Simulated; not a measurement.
## YN (zincblende structure)

Level of theory: DFT, r²SCAN, scalar-relativistic, no spin polarisation; plane waves to 500 eV with PAW datasets, Γ-centred 8×8×8 mesh, 0.05 eV Gaussian smearing; PAW files: the program's generated set soft_2.

Space group F-43m (No. 216). a = 5.267 Å, b = 5.267 Å, c = 5.267 Å, α = 90.00°, β = 90.00°, γ = 90.00°
| atom | site | symmetry | x | y | z |
| --- | --- | --- | --- | --- | --- |
| Y | 4a | -43m | 0.0000 | 0.0000 | 0.0000 |
| N | 4d | -43m | 0.2500 | 0.2500 | 0.7500 |

The start was a prototype's sites filled with these elements. The Crystallography Open Database lists the compound in space group Fm-3m (rock salt), so this is a trial structure.

The cell above was scaled in volume, its shape and atoms being fixed by the lattice's symmetry. Energies are counted from the cell above.

The cell is relaxed to zero pressure at this level.

| V (Å³/atom) | ΔE (meV/atom) | P from the stress (GPa) |
| --- | --- | --- |
| 17.537 | 11.52 | 5.22 |
| 17.903 | 2.79 | 2.49 |
| 18.268 | 0.00 | 0.00 |
| 18.634 | 2.61 | -2.26 |
| 18.999 | 10.14 | -4.31 |
| 19.547 | 29.68 | -7.04 |

Do the energies and the pressures agree? Compare −ΔE/ΔV between neighbouring points (1 meV/Å³ = 0.1602 GPa) with the mean of their pressures.

| interval (Å³/atom) | −ΔE/ΔV (GPa) | mean P (GPa) |
| --- | --- | --- |
| 17.54 to 17.90 | 3.8 | 3.9 |
| 17.90 to 18.27 | 1.2 | 1.2 |
| 18.27 to 18.63 | -1.1 | -1.1 |
| 18.63 to 19.00 | -3.3 | -3.3 |
| 19.00 to 19.55 | -5.7 | -5.7 |
They differ by 0.04 GPa at most.

What do the two routes give for V0, B0 and B0′?

A third-order Birch–Murnaghan fit of the energies: V0 = 18.27 Å³/atom, B0 = 118 GPa, B0′ = 3.8. A polynomial of P in ln V, with B = −dP/d ln V at P = 0: V0 = 18.27 Å³/atom, B0 = 118 GPa, B0′ = 3.8.

B0·V0 = 118.4 GPa × 18.27 Å³ = 13.50 eV/atom sets the scale: near the minimum ΔE ≈ ½ B0 V0 x², with x = V/V0 − 1, and a pressure of 1.2 GPa squeezes the volume by about 1 %. At the ends of the curve: x = −4.0 % predicts 10.8 meV/atom and the run gives 11.5; x = +7.0 % predicts 33.1 meV/atom and the run gives 29.7. The lopsidedness is anharmonic: atoms resist being pushed together more than being pulled apart.

Cost: 6 of the runs behind this (r2SCAN single point; inputs of 2 atoms) took 0.86 to 8.2 s of wall time each (median 0.89 s), on 2 threads of Intel Xeon 6975P-C (Granite Rapids). Launch command: `dft run input.yaml --threads 2 --pin off --max-ram 2662MiB --backend cpu --events-out ev --progress --plain --runs-dir out`. The hosts were shared, so the times are rough. The program was a development build.
